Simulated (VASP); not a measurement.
# B16N17 in VASP: a series of runs, part 2 of 2

VASP 6.6.1. Earlier steps stand in the parts before.

### 3 Single point, PBEsol, collinear spin, typed start

Input file INCAR:

```
SYSTEM = B16N17
PREC = Accurate ; ENCUT = 520
EDIFF = 1E-7 ; ISMEAR = -1
SIGMA = 0.02 ; LREAL = Auto
LASPH = .True. ; NELM = 150
ALGO = Fast ; ISIF = 2
LWAVE = .False. ; LCHARG = .False.
ISPIN = 2 ; MAGMOM = 0 0 0 0 0 0 0 0 0 0 0 0 0 0 0 0 0 0 0 0 0 0 0 0 0 0 0 0 0 0 0 0 1
LORBIT = 11 ; GGA = PS
NBANDS = 92
```

Input file KPOINTS:

```
regular mesh
0
Gamma
  1 1 1
  0 0 0
```

Input file POSCAR:

```
B16N17
1.0
   10.0400000000      0.0000000000      0.0000000000
   -5.0200000000      8.6948950000      0.0000000000
    0.0000000000      0.0000000000     13.0000000000
B N
16 17
Direct
    0.0014809228     -0.0022771983      0.0723615385
    0.0009832005      0.2480420983      0.0769692308
    0.0000598010      0.4960956975      0.0839384615
   -0.0047253986      0.7391348602      0.0638615385
    0.2595059132     -0.0070041099      0.0456692308
    0.2658828780      0.2595546007      0.0795846154
    0.2604821833      0.5018807013      0.0975692308
    0.2624283349      0.7537411320      0.0628615385
    0.5124838389     -0.0053709677      0.0542384615
    0.4999946516      0.2392323312      0.0459461538
    0.5068920574      0.4960151905      0.0931384615
    0.4959215476      0.7409865214      0.0851538462
    0.7590742070      0.0034272984      0.0688538462
    0.7544463432      0.2513428857      0.0820461538
    0.7495246132      0.4918978320      0.0746000000
    0.7497743237      0.7464609981      0.0877769231
    0.1774318328      0.0932501198      0.0593000000
    0.1745692086      0.3307918037      0.1041230769
    0.1712300398      0.5838943426      0.0806076923
    0.1677751380      0.8327415110      0.0486538462
    0.4320997853      0.0903748694      0.0264000000
    0.4305949966      0.3460306306      0.0652153846
    0.4242078332      0.5882762242      0.1099461538
    0.4202491649      0.8329485290      0.0629769231
    0.6718148322      0.0822551624      0.0771615385
    0.6716483454      0.3280775674      0.0597692308
    0.6721094810      0.5711512330      0.0926230769
    0.6571872275      0.8113266463      0.0711692308
    0.9141765555      0.0874766170      0.0671000000
    0.9188799822      0.3337360601      0.0721615385
    0.9153984356      0.5768327277      0.0897153846
    0.9144587961      0.8358697834      0.0748692308
    0.1221138135      0.2898252365      0.3201076923
```

Potentials or basis: VASP PAW PBE potentials, release 64 (B, N).

Launch:

```sh
cat potpaw_PBE.64/B/POTCAR potpaw_PBE.64/N/POTCAR > POTCAR
mpirun -np 1 vasp_gam > vasp.out
```

OUTCAR:

```text
SYSTEM = B16N17
   PREC = Accurate
   ENCUT = 520
   EDIFF = 1E-7
   ISMEAR = -1
   LREAL = Auto
   LASPH = .True.
   NELM = 150
   ISIF = 2
   ISPIN = 2
   LORBIT = 11
   GGA = PS

 ion  position               nearest neighbor table
   1  0.001  0.998  0.072-  32 1.41  29 1.54  17 1.54
   2  0.001  0.248  0.077-  29 1.40  30 1.46  18 1.55
   3  0.000  0.496  0.084-  30 1.42  31 1.44  19 1.49
   4  0.995  0.739  0.064-  31 1.45  20 1.51  32 1.55
   5  0.260  0.993  0.046-  20 1.40  21 1.53  17 1.60
   6  0.266  0.260  0.080-  22 1.44  18 1.45  17 1.47
[... 24 lines left out ...]
  31  0.915  0.577  0.090-   3 1.44   4 1.45  15 1.46
  32  0.914  0.836  0.075-   1 1.41  16 1.44   4 1.55
  33  0.122  0.290  0.320-

  LATTYP: Found a hexagonal cell.
 ALAT       =    10.0400000000
 C/A-ratio  =     1.2948207171

  Lattice vectors:

 A1 = (  10.0400000000,   0.0000000000,   0.0000000000)
 A2 = (  -5.0200000000,   8.6948950000,   0.0000000000)
 A3 = (   0.0000000000,   0.0000000000,  13.0000000000)

Analysis of symmetry for initial positions (statically):
=====================================================================
 Subroutine PRICEL returns:
 Original cell was already a primitive cell.

 Routine SETGRP: Setting up the symmetry group for a
 hexagonal supercell.

 Subroutine GETGRP returns: Found  1 space group operations
 (whereof  1 operations were pure point group operations)
 out of a pool of 24 trial point group operations.

The static configuration has the point symmetry C_1 .

Analysis of symmetry for dynamics (positions and initial velocities):
=====================================================================
 Subroutine PRICEL returns:
 Original cell was already a primitive cell.

[... 221 lines left out ...]
      2     -20.5967      1.00000
      3     -20.4469      1.00000
      4     -20.3006      1.00000
      5     -20.1718      1.00000
      6     -20.0200      1.00000
[... 70 lines left out ...]
     77       1.8795      0.00000
     78       2.0366      0.00000
 Fermi energy:        -3.6979031485

 spin component 2

 k-point     1 :       0.0000    0.0000    0.0000
  band No.  band energies     occupation
      1     -21.4174      1.00000
      2     -20.5960      1.00000
      3     -20.4463      1.00000
      4     -20.2988      1.00000
      5     -20.1705      1.00000
      6     -20.0174      1.00000
[... 70 lines left out ...]
     77       1.9002      0.00000
     78       2.0654      0.00000
 [bands above 78 left out]

------------------------ aborting loop because EDIFF is reached ----------------------------------------

  FORCE on cell =-STRESS in cart. coord.  units (eV):
  Direction    XX          YY          ZZ          XY          YZ          ZX
  --------------------------------------------------------------------------------------
  -------------------------------------------------------------------------------------
  Total      -11.8031378     -4.5857820     -3.1420004      5.4593334      2.1764680      0.2456339
  in kB      -16.6635163     -6.4741474     -4.4358353      7.7074159      3.0727093      0.3467828
  external PRESSURE =      -9.1911663 kB  Pullay stress =       0.0000000 kB

 VOLUME and BASIS-vectors are now :
 -----------------------------------------------------------------------------
  energy-cutoff  :      520.00
  volume of cell :     1134.86
      direct lattice vectors                 reciprocal lattice vectors
    10.040000000  0.000000000  0.000000000     0.099601594  0.057505007  0.000000000
    -5.020000000  8.694895000  0.000000000     0.000000000  0.115010014  0.000000000
     0.000000000  0.000000000 13.000000000     0.000000000  0.000000000  0.076923077

 POSITION                                       TOTAL-FORCE (eV/Angst)
 -----------------------------------------------------------------------------------
     -4.99370      8.67509      0.94070         0.684858      2.928444     -1.135726
     -1.23530      2.15670      1.00060         1.246888      2.279588      1.132558
     -2.48980      4.31350      1.09120         1.334870      1.509391     -0.629363
      6.28210      6.42670      0.83020        -0.143176      2.454703      1.604714
     -2.37940      8.63399      0.59370        -2.532902      3.939780     -0.635783
      1.36650      2.25680      1.03460        -1.077740     -1.606967     -0.710230
[... 25 lines left out ...]
      4.98510      7.26780      0.97330         2.436375     -2.101619     -0.146557
     -0.22890      2.52000      4.16140        -0.006710     -0.006248      0.020178
 -----------------------------------------------------------------------------------
    total drift:                                0.008162      0.001713      0.003761

  FREE ENERGIE OF THE ION-ELECTRON SYSTEM (eV)
  ---------------------------------------------------
  free  energy   TOTEN  =      -290.0913822864 eV

  energy  without entropy=     -290.0913822864  energy(sigma->0) =     -290.09138229

 total charge

# of ion       s       p       d       tot
------------------------------------------
    1        0.706   1.311   0.000   2.017
    2        0.723   1.370   0.000   2.093
    3        0.737   1.421   0.000   2.158
    4        0.695   1.276   0.000   1.972
    5        0.707   1.298   0.000   2.004
    6        0.731   1.403   0.000   2.134
[... 25 lines left out ...]
   32        1.214   2.756   0.000   3.970
   33        1.360   1.912   0.000   3.272
--------------------------------------------------
tot         32.560  68.448   0.000 101.008

 magnetization (x)

# of ion       s       p       d       tot
------------------------------------------
    1        0.000   0.000   0.000   0.000
    2       -0.000   0.001   0.000   0.001
    3        0.000   0.000   0.000   0.000
    4        0.000   0.000   0.000   0.000
    5       -0.000   0.000   0.000   0.000
    6       -0.000   0.001   0.000   0.001
[... 25 lines left out ...]
   32       -0.000  -0.000   0.000  -0.000
   33        0.035   1.883   0.000   1.917
--------------------------------------------------
tot          0.038   1.914   0.000   1.952
```

OSZICAR:

```text
N       E                     dE             d eps       ncg     rms          rms(c)
DAV:   1     0.135519711442E+04    0.13552E+04   -0.59625E+04   384   0.120E+03
DAV:   2    -0.843249579337E+02   -0.14395E+04   -0.13780E+04   548   0.290E+02
[... 24 lines left out ...]
RMM:  27    -0.290091380358E+03   -0.90822E-06   -0.12903E-07   339   0.675E-04    0.159E-04
RMM:  28    -0.290091381477E+03   -0.11189E-05   -0.74011E-08   302   0.533E-04    0.988E-05
RMM:  29    -0.290091381881E+03   -0.40348E-06   -0.34137E-08   274   0.366E-04    0.522E-05
RMM:  30    -0.290091382091E+03   -0.21042E-06   -0.13267E-08   261   0.271E-04    0.321E-05
RMM:  31    -0.290091382246E+03   -0.15460E-06   -0.72462E-09   244   0.232E-04    0.248E-05
RMM:  32    -0.290091382286E+03   -0.40647E-07   -0.25160E-09   217   0.198E-04
   1 F= -.29009138E+03 E0= -.29009138E+03  d E =-.194944E-11  mag=     3.0000
```

Wall time 14 min (1 thread of Intel Xeon Platinum 8488C (Sapphire Rapids), shared host); peak memory 1.6 GiB.

What came out:

```
Free energy                                           : -290.0914 eV
Largest force                                         : 7.454 eV/Å
Band gap on the k mesh                                : 2.60 eV, direct
Net moment                                            : 3.00 μB per cell
Site moments                                          : B +0.00, -0.00; N +0.00, +0.03, -0.00, +1.92 μB
Valence electrons inside the program's atomic spheres : B 2.02, 2.09, 2.16, 1.97, 2.00, 2.13, 2.08, 2.11, 2.17, 2.21, 2.26, 2.12, 2.19, 2.25, 2.15; N 3.85, 3.91, 3.95, 3.98, 4.01, 4.02, 4.05, 4.00, 3.96, 3.97, 3.27
```

Forces on the atoms (eV/Å):
```
B    0.685  2.928 -1.136
B    1.247  2.280  1.133
B    1.335  1.509 -0.629
B   -0.143  2.455  1.605
B   -2.533  3.940 -0.636
B   -1.078 -1.607 -0.710
B   -2.112 -0.816  0.406
B   -4.083 -2.506  0.024
B   -2.206  2.358 -0.508
B    0.404  7.053  1.492
B   -0.149  3.318  0.341
B    0.457  2.462 -0.735
B   -3.255 -3.896  0.494
B    0.028 -1.120 -2.418
B    1.215 -0.554  1.009
B    0.914 -2.241 -0.843
N    0.670 -2.847  0.607
N   -1.700  0.781 -1.512
N    0.843  0.130  0.174
N    0.966 -2.344  0.460
N   -0.309 -7.375  1.038
N    0.108 -5.430 -0.516
N    0.467 -3.821 -0.315
N    2.387 -0.189  0.348
N    0.559 -0.264 -0.005
N   -1.418 -0.238  0.514
N   -2.311  3.360  0.036
N    0.098  5.541  0.339
N    4.777 -1.214  0.296
N    1.259 -0.587  1.299
N    0.448  1.044 -1.524
N    2.436 -2.102 -0.147
N   -0.007 -0.006  0.020
```

Levels at points of the mesh, in eV from the valence-band top:
Spin up:
```
           k point  band 65  band 66  band 67  band 68  band 69  band 70  band 71  band 72
(0.00, 0.00, 0.00)    -0.44    -0.36    -0.08     0.00     4.67     4.87     5.10     5.45
```
Spin down:
```csv
k point,band 61,band 62,band 63,band 64,band 65,band 66,band 67,band 68,band 69,band 70
"(0.00, 0.00, 0.00)",-0.56,-0.49,-0.43,-0.08,-0.05,2.60,2.62,2.77,4.69,4.88
```

Caveat: the PAW data sets were made with another functional, which shifts forces and pressure a little.
